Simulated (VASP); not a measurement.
VASP inputs for CdO (zincblende)

INCAR

```
NSW = 0
GGA = CA
NBANDS = 16
LCHARG = .FALSE.
NELM = 120
LWAVE = .FALSE.
PREC = Accurate
ENCUT = 520
EDIFF = 1E-7
IBRION = -1
ISIF = 2
ISMEAR = -1
SIGMA = 0.02
LREAL = .FALSE.
LASPH = .TRUE.
```

KPOINTS

```
KPOINTS created by Atomic Simulation Environment
0
Gamma
8 8 8
0 0 0
```

KPOINTS_OPT

```
special points
6
Reciprocal
0.0000000000 0.0000000000 0.0000000000 1
0.5000000000 0.0000000000 0.5000000000 1
0.5000000000 0.2500000000 0.7500000000 1
0.3750000000 0.3750000000 0.7500000000 1
0.5000000000 0.5000000000 0.5000000000 1
0.6250000000 0.2500000000 0.6250000000 1
```

POSCAR

```
Cd O
 1.0000000000000000
    -0.0000000000000000    2.5357177757246845    2.5357177757246845
     2.5357177757246845    0.0000000000000000    2.5357177757246845
     2.5357177757246845    2.5357177757246845    0.0000000000000000
 Cd  O
   1   1
Cartesian
  0.0000000000000000  0.0000000000000000 -0.0000000000000000
  1.2678588878623422  1.2678588878623422  1.2678588878623422
```

VASP ran with the recommended LDA PAW datasets (18 valence electrons in the cell).

**Question.** Predict the results.

**Answer.** gap between bands v and c 0.00 eV; least direct gap 0.00 eV; pressure -3.7 GPa.

Band v is the last that the valence electrons fill when counted band by band, and c is the next. Levels in eV from the top of v:

| point | v−1 | v | c | c+1 |
| --- | --- | --- | --- | --- |
| Γ | 0.00 | 0.00 | 0.00 | 12.06 |
| X | -1.83 | -1.83 | 4.69 | 7.13 |
| W | -2.34 | -1.78 | 6.40 | 7.05 |
| K | -2.29 | -1.43 | 5.90 | 6.76 |
| L | -0.69 | -0.69 | 4.12 | 6.21 |

The LDA single point behind this (2 atoms in its input) needed 13 s on one MPI rank of Intel Xeon Platinum 8488C. Launch command: `mpirun -np 1 vasp_std`. The host was shared, so the time is rough.
